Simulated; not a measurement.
Cu Kα1 powder pattern (kinematic, no thermal factors).
2θ (°) (relative intensity): 31.26 (54, 1 1 1), 36.26 (100, 2 0 0), 52.21 (67, 2 2 0), 62.12 (22, 3 1 1), 65.22 (23, 2 2 2), 76.97 (11, 4 0 0), 85.39 (9, 3 3 1), 88.17 (31, 4 2 0)

The pattern is computed from a structure relaxed with DFT PBE, scalar-relativistic, plane waves, PAW. No spin polarisation. Its elements are Mo, P.

Task: Give the structure.

Result: MoP.
Space group Fm-3m (No. 225). a = 4.951 Å, b = 4.951 Å, c = 4.951 Å, α = 90.00°, β = 90.00°, γ = 90.00°
```
atom  site  symmetry       x       y       z
  Mo    4b      m-3m  0.5000  0.0000  0.0000
   P    4a      m-3m  0.0000  0.0000  0.0000
```

A pattern alone doesn't exclude other cells with like lines; this is the one computed.

The structure comes from a generated guess; another structure or a mixture of phases may lie lower.

Cost: of two of the runs behind this (inputs of 2 atoms), the shorter needed 11 s of wall time and the longer 15 s, on one thread of Intel Xeon 6975P-C (Granite Rapids). The hosts were shared with other jobs. The program was a development build.
